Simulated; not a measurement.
Si6As (P-3m1) at 2 levels of theory

One geometry, relaxed with PBE; plane waves with PAW potentials, scalar-relativistic. No spin polarisation. Gaps are the least over mesh and band path; pressure is positive in compression.

```xyz
14
Lattice="3.8268 0.0000 0.0000 -1.9134 3.3141 0.0000 0.0000 0.0000 24.1550" Properties=species:S:1:pos:R:3 pbc="T T T"
Si    1.9134    1.1047   17.4095
Si    1.9134    1.1047   15.0571
Si    0.0000    0.0000   18.2113
Si    0.0000    2.2094    6.7454
Si    0.0000    2.2094    9.0979
Si    0.0000    0.0000    5.9437
Si    0.0000    2.2094   23.7521
Si    0.0000    2.2094   21.3848
Si    1.9134    1.1047    0.4028
Si    1.9134    1.1047    2.7702
Si    0.0000    0.0000    3.5754
Si    0.0000    0.0000   20.5795
As    0.0000    2.2094   13.9988
As    1.9134    1.1047   10.1562
```

```tsv
level	cutoff (eV)	k mesh	gap (eV)	pressure (GPa)
PBE	420	12×12×2	0.64	0.0
```

Task: What comes out on the same cell with PBEsol?

Result:
```csv
level,cutoff (eV),k mesh,gap (eV),pressure (GPa)
PBEsol,420,12×12×2,0.55,-1.8
```

The cell holds layers, chains or molecules and no dispersion correction was added, so their binding is poorly described.

It was reached by relaxing an invented guess, and it needn't be the stable form of this composition.

Wall-clock times with 14 atoms in the input, where recorded: PBE cell relaxation (2 runs), 74 s to 7.8 min each; PBE single point, 6.2 min; PBEsol single point, 6.4 min. They ran on one thread of Intel Xeon at 2.5 GHz (Skylake/Cascade Lake). The times give a sense of scale, and aren't a controlled comparison. The hosts were shared, and the program was a development build.
